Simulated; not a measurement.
Theory: DFT PBE, scalar-relativistic, plane waves, PAW. All cells share a 420 eV cutoff and Γ-centred k meshes spaced at most about 0.3 Å⁻¹ (about 0.25 or finer for metals, 2π included). No spin polarisation.

All energies are static (0 K, no zero-point motion).

Task: Order these relaxed structures of Ir₂Rh by energy, lowest first, with the energy over the lowest of them.
A.

```
Ir Rh
1.0
     2.74073    0.00000    0.00000
    -1.37036    2.37354    0.00000
     0.00000    0.00000   13.29178
Ir Rh
4 2
Direct
  0.33333 0.66667 0.91592
  0.33333 0.66667 0.25093
  0.66667 0.33333 0.08408
  0.66667 0.33333 0.74907
  0.33333 0.66667 0.58339
  0.66667 0.33333 0.41661
```

B.

```
Ir Rh
1.0
     2.72672    0.00000    0.00000
    -1.36336    2.36141    0.00000
     0.00000    0.00000    6.68094
Ir Rh
2 1
Direct
  0.33333 0.66667 0.66617
  0.66667 0.33333 0.33383
  0.00000 0.00000 0.00000
```

C.

```
Ir Rh
1.0
     2.73984    0.00000    0.00000
    -1.36992    2.37277    0.00000
     0.00000    0.00000   13.28790
Ir Rh
4 2
Direct
  0.33333 0.66667 0.08291
  0.33333 0.66667 0.41709
  0.66667 0.33333 0.58291
  0.66667 0.33333 0.91709
  0.33333 0.66667 0.75000
  0.66667 0.33333 0.25000
```

Result: B (0 meV/atom), C (56 meV/atom), A (68 meV/atom). Forms: B P-3m1; C P6_3/mmc; A P-3m1. Counting all near atoms (those within 1.25 times the shortest distance at each site): B has Ir 12, Rh 12; C has Ir 12, Rh 12; A has Ir 12, Rh 12. All come from invented guesses.

The k mesh leaves some 4 meV/atom of noise in the energy of each metallic cell. These runs have no spin–orbit coupling, which can matter for Ir. Cells relaxed within their symmetry can be saddle points. Some structure types and database cells were kept out of the candidates from the start, so a known form may be missing.
